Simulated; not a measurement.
The calculation used DFT PBE, scalar-relativistic, plane waves, PAW. All cells share a 420 eV cutoff and Γ-centred k meshes spaced at most about 0.3 Å⁻¹ (about 0.25 or finer for metals, 2π included). Spin is collinear in cells that carry moments; the others ran without spin or lost their moments.

Temperature and zero-point effects are left out.

Problem. Order these relaxed structures of TaTi3N4 by energy, lowest first, with the energy over the lowest of them.
A.
(parallel moments up to 0.2 μB)
```cif
data_structure
_symmetry_space_group_name_H-M 'P-6m2'
_symmetry_Int_Tables_number 187
_cell_length_a 5.8342
_cell_length_b 5.8342
_cell_length_c 2.7548
_cell_angle_alpha 90.000
_cell_angle_beta 90.000
_cell_angle_gamma 120.000
_cell_volume 81.20
loop_
_atom_site_label
_atom_site_type_symbol
_atom_site_symmetry_multiplicity
_atom_site_Wyckoff_symbol
_atom_site_fract_x
_atom_site_fract_y
_atom_site_fract_z
_atom_site_occupancy
Ta1 Ta 1 f 0.66667 0.33333 0.50000 1
Ti1 Ti 3 k 0.16300 0.32599 0.50000 1
N1 N 1 a 0.00000 0.00000 0.00000 1
N2 N 3 j 0.00078 0.50039 0.00000 1
```

B.
(no moments)
```cif
data_structure
_symmetry_space_group_name_H-M 'Pm-3m'
_symmetry_Int_Tables_number 221
_cell_length_a 4.2966
_cell_length_b 4.2966
_cell_length_c 4.2966
_cell_angle_alpha 90.000
_cell_angle_beta 90.000
_cell_angle_gamma 90.000
_cell_volume 79.32
loop_
_atom_site_label
_atom_site_type_symbol
_atom_site_symmetry_multiplicity
_atom_site_Wyckoff_symbol
_atom_site_fract_x
_atom_site_fract_y
_atom_site_fract_z
_atom_site_occupancy
Ti1 Ti 3 d 0.00000 0.00000 0.50000 1
Ta1 Ta 1 b 0.50000 0.50000 0.50000 1
N1 N 3 c 0.50000 0.50000 0.00000 1
N2 N 1 a 0.00000 0.00000 0.00000 1
```

Solution. B (0 meV/atom), A (227 meV/atom). Forms: B Pm-3m; A P-6m2. Counting N atoms around Ta and Ti (those within 1.25 times the shortest such distance or 1.15 times the sum of covalent radii, 1.27 where that leaves under three): B has Ta 6, Ti 6; A has Ta 6, Ti 6. Both come from invented guesses.

Spin–orbit coupling, which can matter for Ta, is left out. The magnetic state reached may not be the lowest. Cells relaxed within their symmetry can be saddle points. Some candidate types were left out of the draw beforehand, so a known form may be missing.
